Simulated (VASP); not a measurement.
# GaSb (F-43m) in VASP: settings compared

Aim: see how the results for GaSb move with the level of theory and the settings. Levels: r2SCAN, LDA, PBE. Tasks: relaxation of the atoms, single point, relaxation of cell and atoms.

Everything below comes from runs of VASP 6.6.1. Logs are shortened: lines on timing, memory, paths and dates and some standing lists are left out, and cuts for length are marked.

**What was measured.**

From a printed reference work, data compilation, for a bulk crystal of GaSb at 4.2 K: band gap 0.811 eV (direct).

How close the calculation comes is told below.

## 1. The cell of the first run

Symmetry: F-43m, No. 216, cubic system. Conventional cell: a = 6.254 Å, b = 6.254 Å, c = 6.254 Å, α = 90.00°, β = 90.00°, γ = 90.00°. Ga (site symmetry -43m) has 4 Sb at 2.71 Å within 3.6 Å. Sb (site symmetry -43m) has 4 Ga at 2.71 Å within 3.6 Å.

## 2. Relaxation of the atoms, r2SCAN

POSCAR reads:

```
GaSb
1.0
    0.0000000000      3.1269060200      3.1269060200
    3.1269060200      0.0000000000      3.1269060200
    3.1269060200      3.1269060200      0.0000000000
Ga Sb
1 1
Direct
    0.0000000000      0.0000000000      0.0000000000
    0.2500000000      0.2500000000      0.2500000000
```

INCAR.step1 reads:

```
SYSTEM = GaSb
PREC = Accurate
ENCUT = 520
ISMEAR = -1
SIGMA = 0.1
LREAL = .False.
LASPH = .True.
NELM = 60
GGA = PE
ALGO = Normal
EDIFF = 1E-4
LWAVE = .True.
LCHARG = .False.
```

INCAR.step2 reads:

```
SYSTEM = GaSb
PREC = Accurate
ENCUT = 520
EDIFF = 1E-6
ISMEAR = -1
SIGMA = 0.1
LREAL = .False.
LASPH = .True.
NELM = 60
ALGO = Normal
ISIF = 2
LWAVE = .False.
LCHARG = .False.
METAGGA = R2SCAN
LMIXTAU = .True.
IBRION = 2
NSW = 50
EDIFFG = -0.01
ISTART = 1
```

KPOINTS reads:

```
regular mesh
0
Gamma
  10 10 10
  0 0 0
```

Potentials or basis: VASP PAW PBE potentials, release 64 (Ga_d, Sb).

Started as:

```sh
> cat potpaw_PBE.64/Ga_d/POTCAR potpaw_PBE.64/Sb/POTCAR > POTCAR
> cp INCAR.step1 INCAR
> mpirun -np 1 vasp_std > vasp.out
> cp INCAR.step2 INCAR
> mpirun -np 1 vasp_std > vasp.out
```

OUTCAR:

```text
SYSTEM = GaSb
   PREC = Accurate
   ENCUT = 520
   EDIFF = 1E-6
   ISMEAR = -1
   LREAL = .False.
   LASPH = .True.
   NELM = 60
   ISIF = 2
   METAGGA = R2SCAN
   IBRION = 2
   NSW = 50
   EDIFFG = -0.01
   ISTART = 1

 ion  position               nearest neighbor table
   1  0.000  0.000  0.000-   2 2.71   2 2.71   2 2.71   2 2.71
   2  0.250  0.250  0.250-   1 2.71   1 2.71   1 2.71   1 2.71

  LATTYP: Found a face centered cubic cell.
 ALAT       =     6.2538120400

  Lattice vectors:

 A1 = (   0.0000000000,   3.1269060200,   3.1269060200)
 A2 = (   3.1269060200,   0.0000000000,   3.1269060200)
 A3 = (   3.1269060200,   3.1269060200,   0.0000000000)

Analysis of symmetry for initial positions (statically):
=====================================================================
 Subroutine PRICEL returns:
 Original cell was already a primitive cell.

 Routine SETGRP: Setting up the symmetry group for a
 face centered cubic supercell.

 Subroutine GETGRP returns: Found 24 space group operations
 (whereof 24 operations were pure point group operations)
 out of a pool of 48 trial point group operations.

The static configuration has the point symmetry T_d .

Analysis of symmetry for dynamics (positions and initial velocities):
=====================================================================
 Subroutine PRICEL returns:
 Original cell was already a primitive cell.

 Routine SETGRP: Setting up the symmetry group for a
 face centered cubic supercell.

 Subroutine GETGRP returns: Found 24 space group operations
 (whereof 24 operations were pure point group operations)
 out of a pool of 48 trial point group operations.

The dynamic configuration has the point symmetry T_d .

 Subroutine INISYM returns: Found 24 space group operations
 (whereof 24 operations are pure point group operations),
 and found     1 'primitive' translations

----------------------------------------------------------------------------------------

                                     Primitive cell

  volume of cell :      61.1469

  direct lattice vectors                    reciprocal lattice vectors
     0.000000000  3.126906020  3.126906020    -0.159902471  0.159902471  0.159902471
     3.126906020  0.000000000  3.126906020     0.159902471 -0.159902471  0.159902471
     3.126906020  3.126906020  0.000000000     0.159902471  0.159902471 -0.159902471

  length of vectors
     4.422112902  4.422112902  4.422112902     0.276959204  0.276959204  0.276959204

  position of ions in fractional coordinates (direct lattice)
     0.000000000  0.000000000  0.000000000
     0.250000000  0.250000000  0.250000000

  ion indices of the primitive-cell ions
   primitive index   ion index
                 1           1
                 2           2

----------------------------------------------------------------------------------------

 KPOINTS: regular mesh

Automatic generation of k-mesh.
 Grid dimensions read from file:
 generate k-points for:   10   10   10

 Generating k-lattice:

  Cartesian coordinates                     Fractional coordinates (reciprocal lattice)
    -0.015990247  0.015990247  0.015990247     0.100000000  0.000000000  0.000000000
     0.015990247 -0.015990247  0.015990247     0.000000000  0.100000000  0.000000000
     0.015990247  0.015990247 -0.015990247     0.000000000  0.000000000  0.100000000

  Length of vectors
     0.027695920  0.027695920  0.027695920

  Shift w.r.t. Gamma in fractional coordinates (k-lattice)
     0.000000000  0.000000000  0.000000000

 Subroutine IBZKPT returns following result:
 ===========================================

 Found     47 irreducible k-points:

 Following reciprocal coordinates:
            Coordinates               Weight
  0.000000  0.000000  0.000000      1.000000
  0.100000  0.000000  0.000000      8.000000
  0.200000  0.000000  0.000000      8.000000
  0.300000  0.000000  0.000000      8.000000
  0.400000  0.000000  0.000000      8.000000
  0.500000  0.000000  0.000000      4.000000
[... 16 lines left out ...]
  0.300000  0.300000  0.000000      6.000000
  0.400000  0.300000  0.000000     24.000000
 [... further k-points ...]
   k-points           NKPTS =     47   k-points in BZ     NKDIM =     47   number of bands    NBANDS=     13
   number of dos      NEDOS =    301   number of ions     NIONS =      2
   total plane-waves  NPLWV =  46656
   dimension x,y,z NGX =    36 NGY =   36 NGZ =   36
   dimension x,y,z NGXF=    72 NGYF=   72 NGZF=   72
   ions per type =               1   1
   NGX,Y,Z   is equivalent  to a cutoff of  13.53, 13.53, 13.53 a.u.
   NGXF,Y,Z  is equivalent  to a cutoff of  27.07, 27.07, 27.07 a.u.
 SYSTEM =  GaSb
   PREC   = accura    normal or accurate (medium, high low for compatibility)
   ISTART =      1    job   : 0-new  1-cont  2-samecut
   ICHARG =      0    charge: 1-file 2-atom 10-const
   ISPIN  =      1    spin polarized calculation?
   LNONCOLLINEAR =      F non collinear calculations
   LSORBIT =      F    spin-orbit coupling
   LASPH  =      T    aspherical Exc in radial PAW
   ENCUT  =  520.0 eV  38.22 Ry    6.18 a.u.   8.22  8.22  8.22*2*pi/ulx,y,z
   NELM   =     60;   NELMIN=  2; NELMDL=  0     # of ELM steps
   EDIFF  = 0.1E-05   stopping-criterion for ELM
   LREAL  =      F    real-space projection
   EDIFFG = -.1E-01   stopping-criterion for IOM
   NSW    =     50    number of steps for IOM
   IBRION =      2    ionic relax: 0-MD 1-quasi-New 2-CG
   NFREE  =      1    steps in history (QN), initial steepest desc. (CG)
   ISIF   =      2    stress and relaxation
   ISYM   =      2    0-nonsym 1-usesym 2-fastsym
   POTIM  = 0.5000    time-step for ionic-motion
   TEBEG  =    0.0;   TEEND  =   0.0 temperature during run
   PSTRESS=    0.0 pullay stress
   NELECT =      18.0000    total number of electrons
   NUPDOWN=      -1.0000    fix difference up-down
   EMIN   =  10.00;   EMAX   =-10.00  energy-range for DOS
   EFERMI =   0.00;   METHOD = LEGACY
   ISMEAR =    -1;   SIGMA  =   0.10  broadening in eV -4-tet -1-fermi 0-gaus
   EFERMI_NEDOS =   21; number of points for ismear=-14 and -15
   IALGO  =     38    algorithm
   IMIX   =      4    mixing-type and parameters
     AMIX     =   0.40;   BMIX     =  1.00
     AMIX_MAG =   1.60;   BMIX_MAG =  1.00
  volume/ion in A,a.u.               =      30.57       206.32
  Fermi-wavevector in a.u.,A,eV,Ry     =   1.089032  2.057973 16.136398  1.185992
  Thomas-Fermi vector in A             =   2.225227
   LORBIT       =      0    0 simple, 1 ext, 2 COOP (PROOUT), +10 PAW based schemes
   METAGGA = R2SCAN    functional components
   LHFCALC =     F    Hartree Fock is set to
   AEXX    =    0.0000 exact exchange contribution
   IVDW    =     0    specifies the selected vdW correction
   LEPSILON=     F    determine dielectric tensor
   LRPA    =     F    only Hartree local field effects (RPA)
 conjugate gradient relaxation of ions
 non-spin polarized calculation
  energy-cutoff  :      520.00
  volume of cell :       61.15
 maximum number of plane-waves:      1676
 NGX is ok and might be reduce to    36

 number of electron      17.9999995 magnetization

 Free energy of the ion-electron system (eV)
  ---------------------------------------------------
  ext. energy  EPLUGINS =         0.00000000
  ---------------------------------------------------
  free energy    TOTEN  =       -37.57574659 eV

  energy without entropy =      -37.57437530  energy(sigma->0) =      -37.57506095

 E-fermi :   4.2206     XC(G=0):  -9.4199

 val. band max:        4.0273471845   @ k =   0.0000   0.0000   0.0000
 cond. band min:       4.5635083653   @ k =   0.5000   0.0000   0.0000
 fundamental gap:      0.5361611808
 Fermi energy:         4.2205589096

 k-point     1 :       0.0000    0.0000    0.0000
  band No.  band energies     occupation
      1     -11.3520      2.00000
      2     -11.3520      2.00000
      3     -11.3520      2.00000
      4     -11.3049      2.00000
      5     -11.3049      2.00000
      6      -7.4481      2.00000
      7       3.9881      1.82178
      8       4.0273      1.74704
      9       4.0273      1.74697
     10       4.0273      1.74697
     11       7.0281      0.00000
     12       7.0282      0.00000
     13       7.0282      0.00000

 k-point     2 :       0.1000    0.0000    0.0000
  band No.  band energies     occupation
      1     -11.3542      2.00000
      2     -11.3510      2.00000
      3     -11.3510      2.00000
      4     -11.3050      2.00000
      5     -11.3050      2.00000
      6      -7.3480      2.00000
      7       2.4283      2.00000
      8       3.8679      1.94288
      9       3.8679      1.94287
     10       5.0073      0.00077
     11       7.2529      0.00000
     12       7.2530      0.00000
     13       7.3935      0.00000

 k-point     3 :       0.2000    0.0000    0.0000
  band No.  band energies     occupation
      1     -11.3600      2.00000
      2     -11.3485      2.00000
      3     -11.3484      2.00000
      4     -11.3051      2.00000
      5     -11.3051      2.00000
      6      -7.0575      2.00000
      7       0.7986      2.00000
      8       3.5322      1.99795
      9       3.5322      1.99795
     10       5.0590      0.00046
     11       7.6997      0.00000
     12       7.6998      0.00000
     13       8.6046      0.00000
[... 305 lines left out ...]
 k-point    23 :       0.3000    0.3000    0.0000
  band No.  band energies     occupation
      1     -11.3778      2.00000
      2     -11.3384      2.00000
      3     -11.3384      2.00000
      4     -11.3107      2.00000
      5     -11.3023      2.00000
      6      -6.3021      2.00000
      7      -0.7894      2.00000
      8       2.1390      2.00000
      9       2.1390      2.00000
     10       5.3544      0.00002
     11       6.6634      0.00000
     12      10.4545      0.00000
     13      10.4546      0.00000

 k-point    24 :       0.4000    0.3000    0.0000
  band No.  band energies     occupation
      1     -11.3822      2.00000
      2     -11.3362      2.00000
      3     -11.3358      2.00000
      4     -11.3116      2.00000
      5     -11.3020      2.00000
      6      -5.8937      2.00000
      7      -1.5486      2.00000
      8       1.6589      2.00000
      9       1.9447      2.00000
     10       5.5294      0.00000
     11       6.5956      0.00000
     12      10.4059      0.00000
     13      10.9049      0.00000

 [... further k-points ...]

------------------------ aborting loop because EDIFF is reached ----------------------------------------

  FORCE on cell =-STRESS in cart. coord.  units (eV):
  Direction    XX          YY          ZZ          XY          YZ          ZX
  --------------------------------------------------------------------------------------
  -------------------------------------------------------------------------------------
  Total       -1.0066446     -1.0066446     -1.0066446     -0.0000000      0.0000000     -0.0000000
  in kB      -26.3762032    -26.3762032    -26.3762032     -0.0000000      0.0000000     -0.0000000
  external PRESSURE =     -26.3762032 kB  Pullay stress =       0.0000000 kB

 VOLUME and BASIS-vectors are now :
 -----------------------------------------------------------------------------
  energy-cutoff  :      520.00
  volume of cell :       61.15
      direct lattice vectors                 reciprocal lattice vectors
     0.000000000  3.126906020  3.126906020    -0.159902471  0.159902471  0.159902471
     3.126906020  0.000000000  3.126906020     0.159902471 -0.159902471  0.159902471
     3.126906020  3.126906020  0.000000000     0.159902471  0.159902471 -0.159902471

 POSITION                                       TOTAL-FORCE (eV/Angst)
 -----------------------------------------------------------------------------------
      0.00000      0.00000      0.00000        -0.000000     -0.000000      0.000000
      1.56345      1.56345      1.56345         0.000000      0.000000     -0.000000
 -----------------------------------------------------------------------------------
    total drift:                                0.000007      0.000007      0.000006

  FREE ENERGIE OF THE ION-ELECTRON SYSTEM (eV)
  ---------------------------------------------------
  free  energy   TOTEN  =       -37.5757465931 eV

  energy  without entropy=      -37.5743752995  energy(sigma->0) =      -37.57506095

 reached required accuracy - stopping structural energy minimisation
```

Wall time 2.4 min (1 thread of Intel Xeon (Emerald Rapids), shared host); peak memory 0.23 GiB.

Results:

```
Free energy             : -37.5757 eV
Pressure after relaxing : -2.6 GPa
Band gap on the k mesh  : zero (filled and empty bands touch)
```

Final structure:
```
Ga Sb
1.0
     0.00000    3.12691    3.12691
     3.12691    0.00000    3.12691
     3.12691    3.12691    0.00000
Ga Sb
1 1
Direct
  0.00000 0.00000 0.00000
  0.25000 0.25000 0.25000
```

Levels at points of the mesh, in eV from the Fermi level:
```csv
k point,band 5,band 6,band 7,band 8,band 9,band 10,band 11,band 12,band 13
"(0.00, 0.00, 0.00)",-15.53,-11.67,-0.23,-0.19,-0.19,-0.19,2.81,2.81,2.81
"(0.50, 0.00, 0.00)",-15.53,-10.12,-6.45,-1.30,-1.30,0.34,3.82,3.82,6.74
"(0.50, 0.50, 0.00)",-15.52,-9.33,-6.94,-2.66,-2.66,0.98,1.40,8.63,8.63
```

Caveat: the relaxation stopped at its first step, so nothing moved; semilocal functionals underestimate gaps, and a narrow one can read as zero; the PAW data sets were made with another functional, which shifts forces and pressure a little; spin-orbit coupling is left out, which moves the levels of the heavy elements.

## 3. Single point, LDA

This run uses another cell than the first one, of 27.69 Å³/atom.

INCAR reads:

```
PREC     = Accurate       # precision mode
ENCUT    = 500            # plane-wave cutoff, eV
EDIFF    = 1E-6           # SCF threshold, eV
ISMEAR   = -1             # smearing method
SIGMA    = 0.1            # smearing width, eV
LREAL    = False          # projectors in reciprocal space
LASPH    = True           # aspherical terms in the spheres
NELM     = 120            # most SCF steps
ALGO     = Normal         # electronic algorithm
ISIF     = 2              # what is computed and relaxed
LWAVE    = False          # write WAVECAR
LCHARG   = False          # write CHGCAR
NBANDS   = 16             # bands
GGA_COMPAT= False
```

KPOINTS reads:

```
regular mesh
0
Gamma
  9 9 9
```

POSCAR reads:

```
GaSb
1.0
    0.0000000000      3.0254974217      3.0254974217
    3.0254974217      0.0000000000      3.0254974217
    3.0254974217      3.0254974217      0.0000000000
Ga Sb
1 1
Direct
    0.0000000000      0.0000000000      0.0000000000
    0.2500000000      0.2500000000      0.2500000000
```

Potentials or basis: VASP PAW LDA potentials, release 64 (Ga_d, Sb).

Started as:

```sh
> cat potpaw_LDA.64/Ga_d/POTCAR potpaw_LDA.64/Sb/POTCAR > POTCAR
> mpirun -np 1 vasp_std > vasp.out
```

Wall time 11 s (1 thread of Intel Xeon 8481C, shared host); peak memory 0.17 GiB.

The run converged. Its results:

| Property | Result |
| --- | --- |
| Free energy | -8.6711 eV |
| Pressure | 0.1 GPa |
| Band gap on the k mesh | 0.11 eV |

Levels at points of the mesh, in eV from the valence-band top:
| k point | band 5 | band 6 | band 7 | band 8 | band 9 | band 10 | band 11 | band 12 | band 13 | band 14 |
| --- | --- | --- | --- | --- | --- | --- | --- | --- | --- | --- |
| (0.00, 0.00, 0.00) | -15.16 | -11.75 | 0.00 | 0.00 | 0.00 | 0.11 | 2.74 | 2.74 | 2.74 | 5.64 |

Caveat: the smearing spreads over this small gap; semilocal functionals underestimate gaps, and a narrow one can read as zero; spin-orbit coupling is left out, which moves the levels of the heavy elements; an odd mesh through Γ misses points on the zone boundary, where band edges can lie.

## 4. Relaxation of cell and atoms, PBE

This run uses another cell than the first one, of 28.62 Å³/atom.

INCAR reads:

```
PREC = Accurate
ENCUT = 500
EDIFF = 1E-7
ISMEAR = -1
SIGMA = 0.1
LREAL = False
LASPH = True
NELM = 120
ALGO = Normal
ISIF = 3
LWAVE = False
LCHARG = False
GGA = PE
IBRION = 2
NSW = 80
EDIFFG = -0.01
GGA_COMPAT = False
NELMIN = 4
```

KPOINTS is that of step 3.

POSCAR reads:

```
GaSb
1.0
    0.0000000000      3.0590000000      3.0590000000
    3.0590000000      0.0000000000      3.0590000000
    3.0590000000      3.0590000000      0.0000000000
Ga Sb
1 1
Direct
    0.0000000000      0.0000000000      0.0000000000
    0.2500000000      0.2500000000      0.2500000000
```

Potentials or basis: VASP PAW PBE potentials, release 64 (Ga_d, Sb).

Started as:

```sh
> cat potpaw_PBE.64/Ga_d/POTCAR potpaw_PBE.64/Sb/POTCAR > POTCAR
> mpirun -np 1 vasp_std > vasp.out
```

Run time: 49 s. Hardware: 1 thread of Intel Xeon 8481C, shared host; peak memory 0.2 GiB.

It converged, with:

- Free energy: -7.3707 eV
- Relaxed volume: 30.04 Å³/atom
- Relaxed cell: a = 4.396 Å, b = 4.396 Å, c = 4.396 Å, α = 60.00°, β = 60.00°, γ = 60.00°
- Space group after relaxing (to 0.1 Å): F-43m (No. 216)
- Energy gained by relaxing: 10.2 meV/atom
- Ionic steps: 3
- Pressure after relaxing: 0.0 GPa
- Band gap on the k mesh: zero (filled and empty bands touch)

Step by step:
```tsv
step	energy change (eV)	largest force (eV/Å)	pressure (GPa)	volume (Å³)
1	0.0000	0.0000	2.42	57.25
2	-0.0189	0.0000	-0.59	60.91
3	-0.0205	0.0000	-0.03	60.08
```

Final structure:
```
CELL_PARAMETERS angstrom
0.00000 3.10861 3.10861
3.10861 0.00000 3.10861
3.10861 3.10861 0.00000
ATOMIC_POSITIONS crystal
Ga 0.00000 0.00000 0.00000
Sb 0.25000 0.25000 0.25000
```

Levels at points of the mesh, in eV from the Fermi level:
```csv
k point,band 5,band 6,band 7,band 8,band 9,band 10,band 11,band 12,band 13
"(0.00, 0.00, 0.00)",-15.01,-11.26,-0.41,-0.11,-0.11,-0.11,2.68,2.68,2.68
```

Caveat: semilocal functionals underestimate gaps, and a narrow one can read as zero; spin-orbit coupling is left out, which moves the levels of the heavy elements. Zero-point motion and thermal expansion aren't in these numbers.

## 5. Overview

| task | level | potentials or basis | cell | k mesh | cutoff (eV) | gap on the mesh (eV) | pressure (GPa) |
| --- | --- | --- | --- | --- | --- | --- | --- |
| relaxation of the atoms | r2SCAN | VASP PAW PBE potentials, release 64 (Ga_d, Sb) | atoms relaxed from a = 4.422 Å, angles 60.0°, 2 atoms | 10 × 10 × 10 | 520 | none | -2.6 |
| single point | LDA | VASP PAW LDA potentials, release 64 (Ga_d, Sb) | a = 4.279 Å, angles 60.0°, 2 atoms | 9 × 9 × 9 | 500 | 0.11 | 0.1 |
| relaxation of cell and atoms | PBE | VASP PAW PBE potentials, release 64 (Ga_d, Sb) | relaxed from a = 4.326 Å, angles 60.0°, 2 atoms | 9 × 9 × 9 | 500 | none | 0.0 |

Alike in all rows: no spin polarisation; smearing fermi-dirac 0.1 eV.

Caveats: semilocal functionals underestimate gaps, and a narrow one can read as zero; spin-orbit coupling is left out, which moves the levels of the heavy elements; the relaxation stopped at its first step, so nothing moved (at least some runs); the PAW data sets were made with another functional, which shifts forces and pressure a little (at least some runs); the smearing spreads over this small gap (at least some runs); an odd mesh through Γ misses points on the zone boundary, where band edges can lie (at least some runs).

Total energies depend on the potentials used, so only differences within one code and one set of settings carry meaning.

## 6. How close it comes

Step 3. A measured gap of GaSb is 0.811 eV (direct; 4.2 K; a printed reference work, data compilation); the calculated 0.11 eV misses it by -0.70 eV. Spin-orbit coupling on Ga, Sb is left out. The value is that of LDA on a finite k mesh, which can miss the band edges, without temperature or zero-point motion. Semilocal functionals fall short of measured gaps as a rule.

The gap in the log of VASP goes by the Fermi energy; the results here count the filled bands.